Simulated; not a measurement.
**5 guesses for ScGa2As3 and where they end**

Method: DFT PBE, scalar-relativistic, plane waves, PAW. All cells share a 420 eV cutoff and Γ-centred k meshes spaced about 0.3 Å⁻¹ or finer (0.25 for metals, 2π included). No spin polarisation in the final relaxations.

Each guess was relaxed in cell and atoms at zero pressure, within the symmetry of its start. All energies are static (0 K, no zero-point motion). Coordination counts As atoms around Ga and Sc (those within 1.25 times the shortest such distance or 1.15 times the sum of covalent radii).

```
guess                            made from  start group  V start (Å³/atom)  end group  V end (Å³/atom)  coordination at the end  gap on mesh (eV)  E over the lowest end (meV/atom)
    1  a cell proposed by chemical analogy       Cmc2_1               20.2     Cmc2_1             25.4               Sc 4, Ga 4              1.30                                 0
    2  a cell proposed by chemical analogy        P-3m1               20.2      P-3m1             20.1               Sc 6, Ga 6                 0                               105
    3  a cell proposed by chemical analogy         Immm               20.2       Immm             20.3               Sc 6, Ga 6                 0                               132
    4  a cell proposed by chemical analogy        I-4m2               20.2          ?                ?                        ?                 ?                                 ?
    5  a cell proposed by chemical analogy         Imm2               20.2       Imm2             25.5               Sc 4, Ga 4              1.13                                 9
```

Guess 4 as it starts:

Space group I-4m2 (No. 119). a = 3.850 Å, b = 3.850 Å, c = 16.340 Å, α = 90.00°, β = 90.00°, γ = 90.00°
```tsv
atom	site	symmetry	x	y	z
Sc	2a	-4m2	0.0000	0.0000	0.0000
Ga	4e	2mm.	0.5000	0.5000	0.1667
As	4f	2mm.	0.5000	0.0000	0.0833
As	2c	-4m2	0.0000	0.5000	0.2500
```

Q: Fill in the missing row: what does this guess relax into, and where does it rank?

A: It ends in Sc and Ga ordered on zinc blende sites, space group I-4m2 (No. 119), with a = 4.120 Å, c = 17.990 Å, 25.4 Å³/atom and a gap of 0.41 eV; its coordination is Sc 4, Ga 4. It lies 5 meV/atom over the lowest end, above guess 1 and below guess 5. Counting As atoms around Ga and Sc, this end and the lowest (guess 1) both have Sc 4, Ga 4.

```cif
data_structure
_symmetry_space_group_name_H-M 'I-4m2'
_symmetry_Int_Tables_number 119
_cell_length_a 4.1200
_cell_length_b 4.1200
_cell_length_c 17.9898
_cell_angle_alpha 90.000
_cell_angle_beta 90.000
_cell_angle_gamma 90.000
_cell_volume 305.37
loop_
_atom_site_label
_atom_site_type_symbol
_atom_site_symmetry_multiplicity
_atom_site_Wyckoff_symbol
_atom_site_fract_x
_atom_site_fract_y
_atom_site_fract_z
_atom_site_occupancy
Sc1 Sc 2 a 0.00000 0.00000 0.00000 1
Ga1 Ga 4 e 0.50000 0.50000 0.17085 1
As1 As 4 f 0.50000 0.00000 0.09161 1
As2 As 2 c 0.00000 0.50000 0.25000 1
```

Energies over the elements count from the elements' standard structures at the same level, with no fitted energy shifts.

Q: Is the lowest end bound against the elements?

A: Yes: its formation energy is −0.476 eV/atom. It lies below the elements, which doesn't yet make it stable against other compounds or structures.

For metals, differences of a few meV/atom aren't resolved. Kohn–Sham gaps at this level usually fall short of measured ones. The reference form of As is held partly by dispersion forces, which this level lacks. With atoms moved at random, Cmc2_1 and I-4m2 came back. Without a clear test, and held by symmetry: Imm2, P-3m1 and Immm. A lower structure may well exist outside this small set. Some candidate types were left out of the draw beforehand, so a known form may be missing.

Run times: 10 of the runs behind this (PBE cell relaxation; inputs of 6 to 12 atoms) needed 18 s to 6.1 min of wall time each (median 96 s), on one thread of Intel Xeon Platinum 8488C (Sapphire Rapids). Launch command: `dft run input.yaml --threads 1 --pin off --max-ram 2560MiB --backend cpu --events-out ev --progress --plain --runs-dir out`. The hosts were shared, and the program was a development build.
